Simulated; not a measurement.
Level of theory: DFT PBE, scalar-relativistic, plane waves, PAW. All cells share a 420 eV cutoff and Γ-centred k meshes spaced at most about 0.3 Å⁻¹ (about 0.25 or finer for metals, 2π included). No spin polarisation in the final relaxations.

Temperature and zero-point effects are left out.

Compare these two cells of NbMo₃S₈, each relaxed at this level.

A.

```cif
data_structure
_symmetry_space_group_name_H-M 'Cm'
_symmetry_Int_Tables_number 8
_cell_length_a 11.4198
_cell_length_b 6.5934
_cell_length_c 7.7629
_cell_angle_alpha 90.000
_cell_angle_beta 119.705
_cell_angle_gamma 90.000
_cell_volume 507.70
loop_
_atom_site_label
_atom_site_type_symbol
_atom_site_symmetry_multiplicity
_atom_site_Wyckoff_symbol
_atom_site_fract_x
_atom_site_fract_y
_atom_site_fract_z
_atom_site_occupancy
Nb1 Nb 2 a 0.00186 0.50000 0.50564 1
Mo1 Mo 4 b 0.73688 0.71176 0.49902 1
Mo2 Mo 2 a 0.52511 0.50000 0.49906 1
S1 S 2 a 0.75190 0.50000 0.26083 1
S2 S 4 b 0.50313 0.74878 0.26088 1
S3 S 2 a 0.77013 0.00000 0.31255 1
S4 S 2 a 0.74359 0.00000 0.71455 1
S5 S 4 b 0.98654 0.75704 0.71456 1
S6 S 2 a 0.75367 0.50000 0.75841 1
```

B.

```cif
data_structure
_symmetry_space_group_name_H-M 'R-3m:H'
_symmetry_Int_Tables_number 166
_cell_length_a 6.4647
_cell_length_b 6.4647
_cell_length_c 20.7604
_cell_angle_alpha 90.000
_cell_angle_beta 90.000
_cell_angle_gamma 120.000
_cell_volume 751.38
loop_
_atom_site_label
_atom_site_type_symbol
_atom_site_symmetry_multiplicity
_atom_site_Wyckoff_symbol
_atom_site_fract_x
_atom_site_fract_y
_atom_site_fract_z
_atom_site_occupancy
Nb1 Nb 3 b 0.66667 0.33333 0.83333 1
Mo1 Mo 9 d 0.66667 0.83333 0.83333 1
S1 S 18 h 0.49771 0.50229 0.75707 1
S2 S 6 c 0.00000 0.00000 0.75837 1
```

Task: Which would you expect to be lower, and how large is the difference?

Result: A is lower, by 63 meV/atom. The two are nearly one structure: a small distortion parts them. A has space group Cm (No. 8), 21.2 Å³/atom and no gap on its mesh; B has space group R-3m (No. 166), 20.9 Å³/atom and no gap. In A, Nb is surrounded by 6 S at 2.41–2.53 Å and 6 Mo at 3.31 Å; around Mo on a site of symmetry 1 lie 6 S at 2.38–2.53 Å, 2 Mo at 2.79 Å and 2 Nb at 3.31 Å; around S on a site of symmetry m lie 2 Mo at 2.39 Å and 1 Nb at 2.53 Å; 6 more sites not described. In B, Nb has 6 S at 2.47 Å and 6 Mo at 3.23 Å; around Mo lie 6 S at 2.43–2.44 Å, 4 Mo at 3.23 Å and 2 Nb at 3.23 Å; S on a site of symmetry m is surrounded by 2 Mo at 2.44 Å and 1 Nb at 2.47 Å; 1 more site not described. Both come from invented guesses.

No dispersion correction is applied, so the spacing and binding between layers, chains or molecules are poorly described (Cm, R-3m), and this can change margins and order among such cells. In Cm, R-3m an odd number of electrons in the primitive cell allows no gap without spin; a larger cell or a magnetic state could open one. Cells relaxed within their symmetry can be saddle points. The Cm cell of NbMo3S8 came from shaking the R-3m one.

The 63 meV/atom preference for Cm is best understood as metal-metal bond formation within the layer. In R-3m every Mo has four Mo neighbours at 3.23 Å, too far for strong bonding. The distortion gathers the Mo atoms into triangles with 2.79 Å edges, while Nb stays outside them, its Mo neighbours receding to 3.31 Å. Octahedrally coordinated Mo(IV) has a partly filled t2g shell, and clustering lets these electrons occupy Mo-Mo bonding orbitals, as in the distorted forms of octahedral MoS₂. The gain evidently outweighs the cost of less regular Mo-S bonds. Nb, with fewer d electrons, has less to contribute to such bonding, which probably helps explain why the clusters form on the Mo sublattice.

The comparison supports an instability of the undistorted octahedral layer, but not Cm as the ground state of NbMo₃S₈. Both MoS₂ and NbS₂ favour trigonal-prismatic metal coordination, so a prismatic mixed-metal layer could well lie lower than either cell.

Of two of the runs behind this (PBE cell relaxation; inputs of 12 atoms), the shorter took 82 s of wall time and the longer 3.6 min, on 4 threads of Arm Neoverse V1. Launch command: `dft run input.yaml --threads 4 --pin off --max-ram 8192MiB --backend cpu --events-out ev --progress --plain --runs-dir out`. The hosts were shared, and the program was a development build.
